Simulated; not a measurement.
Computed with DFT PBE, scalar-relativistic, plane waves, PAW. Several structures of BeS₂ from a search were relaxed, and the powder pattern of one of them was computed from 10° to 70° in 2θ (λ = 1.5406 Å).

Cu Kα1 powder pattern (kinematic, no thermal factors).
2θ (°) (relative intensity): 15.03 (66), 24.28 (100), 26.95 (5), 30.32 (24), 30.99 (87), 36.01 (14), 38.47 (5), 41.01 (24), 43.23 (40), 46.02 (12), 46.20 (8), 49.75 (8), 50.36 (3), 53.71 (25), 54.29 (8), 55.54 (1), 57.89 (17), 61.49 (19), 61.63 (5), 62.79 (8), 64.60 (5), 64.97 (3), 65.11 (16), 66.51 (5), 67.99 (6), 69.86 (7)

Question: Which structure gives it?
A.

```cif
data_structure
_symmetry_space_group_name_H-M 'P-42_1m'
_symmetry_Int_Tables_number 113
_cell_length_a 4.6759
_cell_length_b 4.6759
_cell_length_c 5.8907
_cell_angle_alpha 90.000
_cell_angle_beta 90.000
_cell_angle_gamma 90.000
_cell_volume 128.79
loop_
_atom_site_label
_atom_site_type_symbol
_atom_site_symmetry_multiplicity
_atom_site_Wyckoff_symbol
_atom_site_fract_x
_atom_site_fract_y
_atom_site_fract_z
_atom_site_occupancy
Be1 Be 2 a 0.00000 0.00000 0.00000 1
S1 S 4 e 0.84012 0.34012 0.19587 1
```

B.

```cif
data_structure
_symmetry_space_group_name_H-M 'Ibam'
_symmetry_Int_Tables_number 72
_cell_length_a 3.8617
_cell_length_b 8.9062
_cell_length_c 5.9210
_cell_angle_alpha 90.000
_cell_angle_beta 90.000
_cell_angle_gamma 90.000
_cell_volume 203.64
loop_
_atom_site_label
_atom_site_type_symbol
_atom_site_symmetry_multiplicity
_atom_site_Wyckoff_symbol
_atom_site_fract_x
_atom_site_fract_y
_atom_site_fract_z
_atom_site_occupancy
Be1 Be 4 a 0.50000 0.50000 0.75000 1
S1 S 8 j 0.33475 0.09794 0.00000 1
```

C.

```cif
data_structure
_symmetry_space_group_name_H-M 'Pa-3'
_symmetry_Int_Tables_number 205
_cell_length_a 5.5441
_cell_length_b 5.5441
_cell_length_c 5.5441
_cell_angle_alpha 90.000
_cell_angle_beta 90.000
_cell_angle_gamma 90.000
_cell_volume 170.41
loop_
_atom_site_label
_atom_site_type_symbol
_atom_site_symmetry_multiplicity
_atom_site_Wyckoff_symbol
_atom_site_fract_x
_atom_site_fract_y
_atom_site_fract_z
_atom_site_occupancy
Be1 Be 4 a 0.00000 0.50000 0.50000 1
S1 S 8 c 0.89155 0.10845 0.60845 1
```

Answer: A. Its strongest line, at 2θ = 24.28°, has d = λ/(2 sin θ) = 3.662 Å and is the (1 0 1) reflection of the conventional P-42_1m cell with a = 4.676 Å, c = 5.891 Å. The others have their strongest lines at 34.2° (Ibam); 36.2° (Pa-3). In energy it is the lowest of those shown.

These are computed cells and needn't be stable.

Time and hardware: 3 of the runs behind this (PBE cell relaxation; inputs of 6 to 12 atoms) took 43 to 80 s of wall time each, on one thread of Intel Xeon at 2.7 GHz. Launch command: `dft run input.yaml --threads 1 --pin off --max-ram 2560MiB --backend cpu --events-out ev --progress --plain --runs-dir out`. The hosts were shared, and the program was a development build.
